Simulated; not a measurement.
All numbers below come from DFT PBE, scalar-relativistic, plane waves, PAW. Settings: cutoff 420 eV, Γ-centred meshes spaced at most about 0.3 Å⁻¹, and about 0.25 Å⁻¹ or finer for metals (2π included), Gaussian smearing. No spin polarisation.

Temperature and zero-point effects are left out.

Compare these two cells of HfB5, each relaxed at this level.

1. Space group P6/mmm (No. 191), hexagonal, a = 4.331 Å, c = 2.942 Å. Hf has 18 B at 2.50–2.62 Å and 2 Hf at 2.94 Å; B on a site of symmetry -6m2 is surrounded by 6 B at 1.93 Å, 3 B at 2.50 Å and 3 Hf at 2.50 Å; around B on a site of symmetry mmm lie 4 B at 1.93 Å, 4 B at 2.17 Å and 4 Hf at 2.62 Å.

2. Space group P-6m2 (No. 187), hexagonal, a = 3.001 Å, c = 6.836 Å. Around Hf lie 8 B at 2.46–2.49 Å and 6 Hf at 3.00 Å; B on a site of symmetry 3m has 1 B at 1.63 Å, 3 B at 1.86 Å and 3 Hf at 2.49 Å; B on a second site of symmetry 3m has 7 B at 1.86–1.98 Å and 1 Hf at 2.46 Å; B on a site of symmetry -6m2 is surrounded by 2 B at 1.63 Å and 6 B at 1.98 Å.

Problem. Which form is favoured at zero pressure, and by what margin per atom?

Solution. Cell 2 is lower, by 0.59 eV/atom. Cell 1 has the CaCu5 type, space group P6/mmm (No. 191), 8.0 Å³/atom and no gap on its mesh; cell 2 has space group P-6m2 (No. 187), 8.9 Å³/atom and no gap. Counting B atoms around Hf (those within 1.25 times the shortest such distance or 1.15 times the sum of covalent radii), cell 1 has Hf 18 and cell 2 has Hf 8. Cell 1 holds B–B bonds in all directions (shortest 1.93 Å); cell 2 holds B–B nets (shortest 1.63 Å). The lower one is the more open, so pressure narrows the difference. Both come from invented guesses.

These runs have no spin–orbit coupling, which can matter for Hf. Cells relaxed within their symmetry can be saddle points.
